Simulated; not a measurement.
Space group P4/mmm (No. 123). a = 3.246 Å, b = 3.246 Å, c = 8.476 Å, α = 90.00°, β = 90.00°, γ = 90.00°
```csv
atom,site,symmetry,x,y,z
Zr,2h,4mm,0.5000,0.5000,0.2766
Zr,1a,4/mmm,0.0000,0.0000,0.0000
Al,1b,4/mmm,0.0000,0.0000,0.5000
N,2g,4mm,0.0000,0.0000,0.2636
N,1c,4/mmm,0.5000,0.5000,0.0000
```

Equation of state of this Zr$_{3}$AlN$_{3}$ structure (not necessarily the ground state), with shape and atoms relaxed at each volume where symmetry leaves them free. It has no gap at any of these volumes. Method: DFT PBE, scalar-relativistic, plane waves, PAW.

Plane waves to 420 eV, a k mesh through Γ of 10×10×4 on the computed 7-atom cell and Gaussian smearing (0.10 eV); no spin polarisation.

```json
{"V (Å³/atom)": "11.225", "E − E(largest V) (meV/atom)": "80.74", "P (GPa)": "34.83"}
{"V (Å³/atom)": "11.608", "E − E(largest V) (meV/atom)": "11.02", "P (GPa)": "23.90"}
{"V (Å³/atom)": "11.990", "E − E(largest V) (meV/atom)": "-34.57", "P (GPa)": "14.60"}
{"V (Å³/atom)": "12.373", "E − E(largest V) (meV/atom)": "-59.69", "P (GPa)": "6.69"}
{"V (Å³/atom)": "12.756", "E − E(largest V) (meV/atom)": "-67.44", "P (GPa)": "0.00"}
{"V (Å³/atom)": "13.138", "E − E(largest V) (meV/atom)": "-60.50", "P (GPa)": "-5.65"}
{"V (Å³/atom)": "13.521", "E − E(largest V) (meV/atom)": "-41.24", "P (GPa)": "-10.36"}
{"V (Å³/atom)": "14.031", "E − E(largest V) (meV/atom)": "0.00", "P (GPa)": "-15.25"}
```

Task: Fit a third-order Birch–Murnaghan equation, E = E0 + (9V0B0/16)·[(x − 1)³B0' + (x − 1)²(6 − 4x)] with x = (V0/V)^(2/3), to E(V).

Result: V0 = 12.76 Å³/atom, B0 = 203 GPa, B0' = 4.6.

The cell was found from a structure generator's guess, not taken from experiment.

Run times: of two of the runs behind this (PBE cell relaxation; inputs of 7 atoms), the shorter took 23 s of wall time and the longer 77 s, on one thread of Arm Neoverse V2. Launch command: `dft run input.yaml --threads 1 --pin off --max-ram 2560MiB --backend cpu --events-out ev --progress --plain --runs-dir out`. The hosts were shared with other jobs. The program was a development build.
